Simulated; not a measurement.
Relaxed sheet of GdSCl:

```xyz
3
Lattice="3.8787 0.0000 0.0000 -1.9393 3.3590 0.0000 0.0000 0.0000 32.0000" Properties=species:S:1:pos:R:3 pbc="T T F"
Gd    0.0000    0.0000   16.1389
S     0.0000    2.2394   17.5693
Cl    0.0000    2.2394   14.2918
```

Level of theory: DFT PBE+U+D3(BJ), scalar-relativistic, plane waves, PAW. Settings: cutoff 420 eV, Γ-centred mesh 9×9×1 on the computed 3-atom cell, Gaussian smearing of 0.02 eV; U_eff Gd 6.00 eV on the f shells (Löwdin-orthogonalised atomic orbitals); collinear spin with starting moments 7.7 0.0 0.0 μB. The sheet is isolated along c (Coulomb cut-off).

Atoms relax at each strain; gaps are the least on the k mesh and, where one was run, the band path; stress is positive in compression. Unstrained, the thickness is 3.277 Å; its gap was read on the k mesh alone and doesn't compare with the rows, so it is left out.

(1) How does it respond to strain along x (y held)?

The state reached may not be the lowest one. Spin-orbit coupling is left out, which matters for the bands of heavy elements. The sheet is a generated trial structure of the 1H type, which may not exist.

Answers

(1) 
| strain (%) | ΔE (meV/cell) | σxx (N/m) | σyy (N/m) | gap | thickness (Å) |
| --- | --- | --- | --- | --- | --- |
| -2 | 8.1 | 1.01 | 0.44 | 2.51 eV | 3.298 |
| +2 | 7.4 | -0.90 | -0.42 | 2.45 eV | 3.257 |
| +5 | 43.8 | -2.05 | -1.04 | 2.40 eV | 3.230 |

The stresses at ±2 % give C11 = 48 N/m along the strain and C12 = 21 N/m across it. The energy's curvature, (ΔE₊ + ΔE₋)/(ε²·A) with A = 13.03 Å², gives 47 N/m for C11.

Wall time of the runs with 3 atoms in the input, where recorded: PBE+U+D3(BJ) cell relaxation, 35 s; PBE+U+D3(BJ) relaxation (3 runs), 1.8 to 2.4 min each. They ran on 4 threads of Intel Xeon at 2.7 GHz. Launch command: `dft run input.yaml --threads 4 --pin off --max-ram 10240MiB --backend cpu --events-out ev --progress --plain --runs-dir out`. Each time covers all that its run computed. The hosts were shared with other jobs. The program was a development build.
